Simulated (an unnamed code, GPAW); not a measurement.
## A script for SrTe (PBE in single-zeta orbitals)

These are simulated results from GPAW 26.7.0, not measurements. The cell was built from a prototype and was relaxed with r2SCAN in plane waves (unnamed code). Not every such cell is a known phase. All runs are without spin polarisation.

Space group P6_3/mmc (No. 194), hexagonal; a = 4.661 Å, c = 8.107 Å in the conventional setting, 38.14 Å³ an atom. Sr is surrounded by 6 Te at 3.37 Å; Te is surrounded by 6 Sr at 3.37 Å.

The basis is minimal: single zeta, one radial function for each shell that the log's basis lists. It describes the filled bands fairly and the empty ones poorly.

Input script:

```python
import json
from ase import Atoms
from gpaw import GPAW, PW, FermiDirac

atoms = Atoms(['Sr', 'Sr', 'Te', 'Te'],
              cell=[[4.6614069, 0.0, 0.0], [-2.33070345, 4.0368968, 0.0], [0.0, 0.0, 8.10679092]],
              scaled_positions=[[0.0, 0.0, 0.0], [0.0, 0.0, 0.5], [0.333333333, 0.666666667, 0.25], [0.666666667, 0.333333333, 0.75]],
              pbc=True)
calc = GPAW(mode='lcao', basis='sz(dzp)', h=0.2, xc='PBE', kpts={'size': (6, 6, 2), 'gamma': True},
            occupations=FermiDirac(0.02), maxiter=100, legacy_gpaw=True, txt='gpaw.txt')
atoms.calc = calc
res = {'energy': atoms.get_potential_energy(force_consistent=True)}
res['electrons'] = calc.get_number_of_electrons()
res['k'] = calc.get_ibz_k_points().tolist()
res['levels'] = [calc.get_eigenvalues(kpt=i).tolist() for i in range(len(res['k']))]
points = [[0.0, 0.0, 0.0], [0.5, 0.0, 0.0], [0.333333, 0.333333, 0.0], [0.0, 0.0, 0.5], [0.5, 0.0, 0.5], [0.333333, 0.333333, 0.5], [0.0, 0.5, 0.0]]
bands = calc.fixed_density(kpts=points, symmetry='off', txt='bands.txt')
res['points'] = [bands.get_eigenvalues(kpt=i).tolist() for i in range(len(points))]
json.dump(res, open('results.json', 'w'))
print('free energy (eV):', round(res['energy'], 5))
```

Command: `python run.py`.

The log gpaw.txt, trimmed of paths, versions and times, then the last line on the terminal. An iter line gives the energy in eV and the logarithms of the changes of orbitals (plane waves alone) and density (c: converged):

```
___ ___ ___ _ _ _
 |   |   |_  | | | |

 | | | | | . | | | |

 |__ |  _|___|_____|  26.7.0
 |___|_|

Input parameters:
  basis: sz(dzp)
  h: 0.2
  kpts: {gamma: True,
         size: (6, 6, 2)}
  maxiter: 100
  mode: lcao
  occupations: {fixmagmom: False,
                name: fermi-dirac,
                width: 0.02}
  xc: PBE

System changes: positions, numbers, cell, pbc, initial_charges, initial_magmoms

Initialize ...

species:
  Sr:
    name:    Strontium
    Z:       38.0
    valence: 10
    core:    28
    charge:  0.0  # [|e|]
    compensation charges:
      type: gauss
      rc: 0.40  # [Å]
      lmax: 2
    cutoffs:
      filter: 2.39  # [Å]
      core: 1.85  # [Å]
    projectors
    | kind |    occ | energy [eV] | rcut [Å] |

    |------|--------|-------------|----------|

    |   4s |  2.000 |     -40.883 |    1.291 |

    |   5s |  2.000 |      -3.525 |    1.291 |

    |   4p |  6.000 |     -22.826 |    1.291 |

    |    p |        |       4.386 |    1.291 |

    |    d |        |       0.000 |    1.254 |

    LCAO basis set for Sr:
      Name: sz(dzp)
      Number of radial functions: 5
      Number of spherical harmonics: 13
        l=0, rc=4.2969 Bohr: 4s-sz confined orbital
        l=0, rc=11.4688 Bohr: 5s-sz confined orbital
        l=1, rc=5.0781 Bohr: 4p-sz confined orbital
        l=1, rc=14.8281 Bohr: 5p-sz confined orbital
        l=2, rc=11.1875 Bohr: 4d-sz confined orbital
      Number of RI-basis functions 0

  Te:
    name:    Tellurium
    Z:       52.0
    valence: 6
    core:    46
    charge:  0.0  # [|e|]
    compensation charges:
      type: gauss
      rc: 0.36  # [Å]
      lmax: 2
    cutoffs:
      filter: 2.09  # [Å]
      core: 3.17  # [Å]
    projectors
    | kind |    occ | energy [eV] | rcut [Å] |

    |------|--------|-------------|----------|

    |   5s |  2.000 |     -15.089 |    1.180 |

    |   5p |  4.000 |      -5.955 |    1.196 |

    |    s |        |      12.123 |    1.180 |

    |    p |        |      21.256 |    1.196 |

    |    d |        |       0.000 |    1.238 |

    LCAO basis set for Te:
      Name: sz(dzp)
      Number of radial functions: 2
      Number of spherical harmonics: 4
        l=0, rc=6.2500 Bohr: 5s-sz confined orbital
        l=1, rc=8.0156 Bohr: 5p-sz confined orbital
      Number of RI-basis functions 0

Reference energy: -542574.906883  # eV

Spin-paired calculation

Convergence criteria:
 Maximum [total energy] change in last 3 cyles: 0.0005 eV / valence electron
 Maximum integral of absolute [dens]ity change: 0.0001 electrons / valence electron
 Maximum integral of absolute [eigenst]ate change: 4e-08 eV^2 / valence electron
 Maximum number of scf [iter]ations: 100
 (Square brackets indicate name in SCF output, whereas a 'c' in
 the SCF output indicates the quantity has converged.)

Symmetries present (total): 4

  ( 1  0  0)  ( 1  0  0)  (-1  0  0)  (-1  0  0)
  ( 0  1  0)  (-1 -1  0)  ( 1  1  0)  ( 0 -1  0)
  ( 0  0  1)  ( 0  0 -1)  ( 0  0  1)  ( 0  0 -1)

72 k-points: 6 x 6 x 2 Monkhorst-Pack grid + [1/12,1/12,1/4]
26 k-points in the irreducible part of the Brillouin zone
       k-points in crystal coordinates                weights
   0:     0.00000000    0.00000000    0.00000000          1/72
   1:     0.00000000    0.00000000    0.50000000          1/72
   2:     0.00000000    0.16666667    0.00000000          2/72
   3:     0.00000000    0.16666667    0.50000000          2/72
   4:     0.00000000    0.33333333    0.00000000          2/72
   5:     0.00000000    0.33333333    0.50000000          2/72
   6:     0.00000000    0.50000000    0.00000000          1/72
   7:     0.00000000    0.50000000    0.50000000          1/72
   8:     0.16666667    0.00000000    0.00000000          4/72
   9:     0.16666667    0.00000000    0.50000000          4/72
          ...
  25:     0.50000000    0.50000000    0.50000000          2/72

Wave functions: LCAO
  Diagonalizer: Serial LAPACK
  Atomic Correction: dense with blas
  Data-type: complex

Occupation numbers: Fermi-Dirac:
  width: 0.0200  # eV

Eigensolver
   LCAO using direct dense diagonalizer

Densities:
  Coarse grid: 20*20*40 grid
  Fine grid: 40*40*80 grid
  Total Charge: 0.000000

Density mixing:
  Method: separate
  Backend: msr1
  Linear mixing parameter: 0.05
  old densities: 10
  Width of damping distribution: 1.1
  Damping of long wavelength oscillations: 20

Hamiltonian:
  XC and Coulomb potentials evaluated on a 40*40*80 grid
  Using the PBE Exchange-Correlation functional
  Interpolation: tri-quintic (5. degree polynomial)
  Poisson solver: FastPoissonSolver using
    Stencil: 8*3+1=25 point O(h^6) finite-difference Laplacian
    FFT axes: [np.int64(0), np.int64(1), np.int64(2)]
    FST axes: []

XC parameters: PBE with 2 nearest neighbor stencil

Total number of cores used: 1

Number of atoms: 4
Number of atomic orbitals: 34
Number of bands in calculation: 18
Number of valence electrons: 32
Bands to converge: occupied
Positions:
   0 Sr     0.000000    0.000000    0.000000    ( 0.0000,  0.0000,  0.0000)
   1 Sr     0.000000    0.000000    4.053395    ( 0.0000,  0.0000,  0.0000)
   2 Te    -0.000000    2.691265    2.026698    ( 0.0000,  0.0000,  0.0000)
   3 Te     2.330703    1.345632    6.080093    ( 0.0000,  0.0000,  0.0000)

Unit cell:
           periodic     x           y           z      points  spacing
  1. axis:    yes    4.661407    0.000000    0.000000    20     0.2018
  2. axis:    yes   -2.330703    4.036897    0.000000    20     0.2018
  3. axis:    yes    0.000000    0.000000    8.106791    40     0.2027

  Lengths:   4.661407   4.661407   8.106791
  Angles:   90.000000  90.000000 120.000000

Effective grid spacing dv^(1/3) = 0.2120

iter:   1   -15.544403        c
iter:   2   -15.534171        c -1.31
iter:   3   -15.518855        c -1.34
iter:   4   -15.520605c       c -2.15
iter:   5   -15.520403c       c -2.94
iter:   6   -15.520310c       c -3.22
iter:   7   -15.520310c       c -4.52c

Converged after 7 iterations.

Energy contributions relative to reference atoms: (reference = -542574.906883)

Kinetic:        +21.273359
Potential:      -18.294111
External:        +0.000000
XC:             -18.439625
Entropy (-ST):   -0.000000
Local:           -0.059934
SIC:             +0.000000
--------------------------
Free energy:    -15.520310
Extrapolated:   -15.520310

Showing only first 2 kpts
 Kpt  Band  Eigenvalues  Occupancy
  0    14      4.09633    2.00000
  0    15      4.09635    2.00000
  0    16      6.21681    0.00000
  0    17      6.66802    0.00000

  1    14      3.50720    2.00000
  1    15      3.50720    2.00000
  1    16      7.48582    0.00000
  1    17      7.48582    0.00000

Fermi level: 4.98660

Gap: 1.989 eV
Transition (v -> c):
  (s=0, k=0, n=15, [0.00, 0.00, 0.00]) -> (s=0, k=24, n=16, [0.50, 0.50, 0.00])
Direct/indirect transitions are different
Direct gap: 2.120 eV
Transition at: (s=0, k=0, n=15, [0.00, 0.00, 0.00])

free energy (eV): -15.52031
```

The gap in the log is over the mesh alone; results.json adds the listed points. PBE in single-zeta orbitals gives a gap of 1.99 eV. On the same cell, plane-wave PBE (unnamed code, 6×6×4 k points and the special points) gives a gap of 1.87 eV and r2SCAN a gap of 2.30 eV; on shared hosts these took about 8.9 and 18 core-seconds on the 4-atom cell. Spin-orbit coupling, left out in all these runs, can cut or reorder the gap by tenths of an eV, up to about 1 eV with Pb or Bi.

Spin-orbit coupling is left out, which matters wherever the heavy atoms make up the band edges.
